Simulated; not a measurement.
# Computed properties of Ga2SbN (ordering on zincblende)

All numbers come from a plane-wave code. Note: simulated data, non-magnetic, for a generated structure that need not be the stable one.

Structure: Ga2SbN as one 4-atom ordering (P-4m2) on the zincblende lattice, at its r2SCAN minimum. The symmetry is P-4m2 (No. 115, tetragonal); a = 3.580 Å, c = 5.894 Å in the conventional setting, 18.88 Å³ an atom. Around N lie 4 Ga at 2.03 Å; around Ga lie 2 N at 2.03 Å and 2 Sb at 2.68 Å; around Sb lie 4 Ga at 2.68 Å.

```cif
data_structure
_symmetry_space_group_name_H-M 'P-4m2'
_symmetry_Int_Tables_number 115
_cell_length_a 3.5796
_cell_length_b 3.5796
_cell_length_c 5.8944
_cell_angle_alpha 90.000
_cell_angle_beta 90.000
_cell_angle_gamma 90.000
_cell_volume 75.53
loop_
_atom_site_label
_atom_site_type_symbol
_atom_site_symmetry_multiplicity
_atom_site_Wyckoff_symbol
_atom_site_fract_x
_atom_site_fract_y
_atom_site_fract_z
_atom_site_occupancy
N1 N 1 a 0.00000 0.00000 0.00000 1
Ga1 Ga 2 g 0.00000 0.50000 0.83749 1
Sb1 Sb 1 c 0.50000 0.50000 0.50000 1
```

Relaxed lattice by functional, symmetry kept:

| functional | k mesh | a (Å) | c (Å) | volume (Å³/atom) |
| --- | --- | --- | --- | --- |
| PBE | 6×6×4 | 3.612 | 6.003 | 19.58 |
| r2SCAN | 6×6×4 | 3.580 | 5.894 | 18.88 |

Band edges at fixed r2SCAN geometry:
```
  level  k mesh             gap (eV)  kind  edges  least direct gap (eV)       rough cost
    PBE   8×8×4  none (overlap 1.83)     –      –                      –  18 core-seconds
PBE+SOC   8×8×4  none (overlap 1.79)     –      –                      –  80 core-seconds
 r2SCAN   8×8×4  none (overlap 1.89)     –      –                      –  30 core-seconds
```
All runs use a smearing of 0.02 eV.
Wave cutoffs: 420 eV, 500 eV (r2SCAN).
Costs come from shared machines and give only the order; PBE's includes the band path.

r2SCAN gives no gap: the lowest nominally empty band dips 1.89 eV below the top of the last filled one (its bottom at M, the top at X), so the cell is a metal or semimetal at this level. With PBE+SOC the bands overlap by 1.79 eV (counted from 1, band 46 peaks at X and band 47 bottoms out at M): no gap.

No level opens a gap, but no hybrid is among them, and semilocal functionals can close a real gap.

Only the levels marked +SOC include spin-orbit coupling.
